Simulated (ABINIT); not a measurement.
TaSBr:

```
CELL_PARAMETERS angstrom
2.98543 -2.81194 0.00000
2.98543 2.81194 0.00000
-0.31143 0.00000 4.02898
ATOMIC_POSITIONS crystal
Ta 0.57400 0.57400 0.36500
S 0.00000 0.00000 0.00000
Br 0.41700 0.41700 0.54400
```

The cell was built by a generator and needn't be a form met in nature.

Base run:

```yaml
Program: ABINIT 10.8.3 (patched build)
Functional: PBE
Potentials_or_basis: PseudoDojo NC SR PBE v0.4.1 standard
Cutoff: 789 eV
k_mesh: 5 × 5 × 5
Occupations: fermi-dirac, width 0.05 eV
Spin: no spin polarisation
```

Its results: band gap on the k mesh none (metal or under the smearing width); pressure 272.1 GPa; largest force 293.688 eV/Å.

The run is repeated on the same cell with these changes: functional from PBE to LDA; potentials or basis from PseudoDojo NC SR PBE v0.4.1 standard to PseudoDojo NC SR LDA v0.4.1 standard. What comes out?

Band gap on the k mesh none (metal or under the smearing width); pressure 262.8 GPa; largest force 288.412 eV/Å.

Caveats: the pressure on the cell as given is tens of GPa; forces of over 1 eV/Å show positions far from the minimum, so gaps and moduli don't describe the material at rest.

Wall time of the runs with 3 atoms in the input: PBE single point, 88 s; LDA single point, 90 s. They ran on one thread of Arm Neoverse V2. Launch command: `abinit run.abi > log 2>&1`. This isn't a like-for-like benchmark. The hosts were shared with other jobs, which can slow a run.
